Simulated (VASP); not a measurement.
# A VASP 6.6.1 single-point calculation on AlAs

INCAR

```
NBANDS = 11
EDIFF = 1E-7
ISMEAR = -1
GGA = PE
NELECT = 9
LCHARG = .FALSE.
NELM = 99
ENCUT = 520
SIGMA = 0.02
IBRION = -1
LREAL = .FALSE.
NSW = 0
ISYM = 0
PREC = Accurate
ISIF = 2
LASPH = .TRUE.
LWAVE = .FALSE.
```

KPOINTS

```
KPOINTS created by Atomic Simulation Environment
0
Monkhorst-Pack
4 4 4
0 0 0
```

POSCAR

```
Al As
 1.0000000000000000
     0.0000000000000000    2.8389246376776147    2.8389246376776147
     2.8389246376776147    0.0000000000000000    2.8389246376776147
     2.8389246376776147    2.8389246376776147    0.0000000000000000
 Al  As
   1   1
Cartesian
  0.0000000000000000  0.0000000000000000 -0.0000000000000000
  1.4194623188388074  1.4194623188388074  1.4194623188388074
```

The recommended PBE PAW datasets give the neutral cell 8 valence electrons.

Command

```
mpirun -np 1 vasp_std
```

OSZICAR

```
N       E                     dE             d eps       ncg     rms          rms(c)
DAV:   1     0.235401059986E+02    0.23540E+02   -0.31494E+03  2816   0.585E+02
DAV:   2    -0.231226424100E+01   -0.25852E+02   -0.25098E+02  3538   0.100E+02
DAV:   3    -0.342298302515E+01   -0.11107E+01   -0.11062E+01  3523   0.202E+01
DAV:   4    -0.343214877237E+01   -0.91657E-02   -0.91646E-02  3263   0.218E+00
DAV:   5    -0.343231687151E+01   -0.16810E-03   -0.16810E-03  3453   0.286E-01    0.403E+00
DAV:   6    -0.327011928013E+01    0.16220E+00   -0.85982E-01  3041   0.360E+00    0.214E+00
DAV:   7    -0.324089015867E+01    0.29229E-01   -0.84271E-02  3428   0.140E+00    0.901E-01
DAV:   8    -0.323724598710E+01    0.36442E-02   -0.66389E-03  3317   0.459E-01    0.152E-01
DAV:   9    -0.323705341693E+01    0.19257E-03   -0.73311E-04  3029   0.130E-01    0.398E-02
DAV:  10    -0.323707981723E+01   -0.26400E-04   -0.11536E-04  3383   0.592E-02    0.160E-02
DAV:  11    -0.323707449450E+01    0.53227E-05   -0.19272E-05  3095   0.185E-02    0.859E-03
DAV:  12    -0.323707583384E+01   -0.13393E-05   -0.97155E-06  3248   0.144E-02    0.692E-03
DAV:  13    -0.323707463131E+01    0.12025E-05   -0.32157E-06  2894   0.752E-03    0.137E-03
DAV:  14    -0.323707471633E+01   -0.85026E-07   -0.28300E-07  3095   0.268E-03
   1 F= -.32370747E+01 E0= -.32353635E+01  d E =-.342242E-02
```

Standard output (part)

```
POSCAR found type information on POSCAR AlAs
 POSCAR found :  2 types and       2 ions
 LDA part: xc-table for (Slater+PW92), standard interpolation
 POSCAR, INCAR and KPOINTS ok, starting setup
 WAVECAR not read
 entering main loop
 the old and the new charge density differ
    0.403E+00
```

From OUTCAR

```
k-points           NKPTS =    128   k-points in BZ     NKDIM =    128   number of bands    NBANDS=     11

   NELECT =       9.0000    total number of electrons

   dimension x,y,z NGX =    30 NGY =   30 NGZ =   30
   dimension x,y,z NGXF=    60 NGYF=   60 NGZF=   60

  energy-cutoff  :      520.00
  volume of cell :       45.76
      direct lattice vectors                 reciprocal lattice vectors
     0.000000000  2.838924638  2.838924638    -0.176123027  0.176123027  0.176123027
     2.838924638  0.000000000  2.838924638     0.176123027 -0.176123027  0.176123027
     2.838924638  2.838924638  0.000000000     0.176123027  0.176123027 -0.176123027

 k-points in reciprocal lattice and weights: KPOINTS created by Atomic Simulation Env
   0.12500000  0.12500000  0.12500000       0.008
   0.12500000  0.00000000  0.00000000       0.008
   0.00000000  0.00000000 -0.12500000       0.008
   0.00000000  0.12500000  0.00000000       0.008
   0.37500000  0.12500000  0.12500000       0.008
   0.12500000  0.37500000  0.12500000       0.008
   0.12500000  0.12500000  0.37500000       0.008
   0.12500000  0.00000000 -0.25000000       0.008
   ...

 E-fermi :   6.4125

 k-point     1 :       0.1250    0.1250    0.1250
  band No.  band energies     occupation
      1      -8.2101      2.00000
      2       2.0385      2.00000
      3       3.3408      2.00000
      4       3.3408      2.00000
      5       6.1426      2.00000
      6       7.9978      0.00000
      7       7.9978      0.00000
      8       8.0718      0.00000
      9      11.7436      0.00000
     10      11.7436      0.00000
     11      12.6574      0.00000

 k-point     2 :       0.1250    0.0000    0.0000
  band No.  band energies     occupation
      1      -8.2101      2.00000
      2       2.0385      2.00000
      3       3.3408      2.00000
      4       3.3408      2.00000
      5       6.1426      2.00000
      6       7.9978      0.00000
      7       7.9978      0.00000
      8       8.0718      0.00000
      9      11.7436      0.00000
     10      11.7436      0.00000
     11      12.6574      0.00000

 k-point     3 :       0.0000    0.0000   -0.1250
  band No.  band energies     occupation
      1      -8.2101      2.00000
      2       2.0385      2.00000
      3       3.3408      2.00000
      4       3.3408      2.00000
      5       6.1426      2.00000
      6       7.9978      0.00000
      7       7.9978      0.00000
      8       8.0718      0.00000
      9      11.7436      0.00000
     10      11.7436      0.00000
     11      12.6574      0.00000

 k-point     4 :       0.0000    0.1250    0.0000
  band No.  band energies     occupation
      1      -8.2101      2.00000
      2       2.0385      2.00000
      3       3.3408      2.00000
      4       3.3408      2.00000
      5       6.1426      2.00000
      6       7.9978      0.00000
      7       7.9978      0.00000
      8       8.0718      0.00000
      9      11.7436      0.00000
     10      11.7436      0.00000
     11      12.6574      0.00000

 k-point     5 :       0.3750    0.1250    0.1250
  band No.  band energies     occupation
      1      -7.4830      2.00000
      2      -0.5061      2.00000
      3       1.7991      2.00000
      4       3.0166      2.00000
      5       6.7011      0.00000
      6       8.2259      0.00000
      7       8.4407      0.00000
      8       9.7347      0.00000
      9      10.9214      0.00000
     10      12.9803      0.00000
     11      14.1915      0.00000

 ...

  Total       10.1293817     10.1293817     10.1293816     -0.0000008     -0.0000008     -0.0000011
  in kB      354.6516052    354.6516051    354.6516039     -0.0000297     -0.0000289     -0.0000380
  external PRESSURE =     354.6516047 kB  Pullay stress =       0.0000000 kB

 POSITION                                       TOTAL-FORCE (eV/Angst)
 -----------------------------------------------------------------------------------
      0.00000      0.00000      0.00000        -0.000000     -0.000000     -0.000000
      1.41946      1.41946      1.41946         0.000000      0.000000      0.000000
 -----------------------------------------------------------------------------------
    total drift:                                0.000000     -0.000000      0.000000

  FREE ENERGIE OF THE ION-ELECTRON SYSTEM (eV)
  ---------------------------------------------------
  free  energy   TOTEN  =        -3.2370747163 eV

  energy  without entropy=       -3.2336522945  energy(sigma->0) =       -3.23536351
```

It converged. Results: pressure 35.5 GPa.

The cell is charged and sits in a uniform background. The shifted mesh misses Γ, so a band edge there is missed.

On sound settings PBE gives a gap of 1.45 eV on its mesh and a pressure of 2.1 GPa for the intended cell.

The run took about 51 s on one core of a shared host (Intel Xeon Platinum 8488C) and held 0.21 GiB at most.
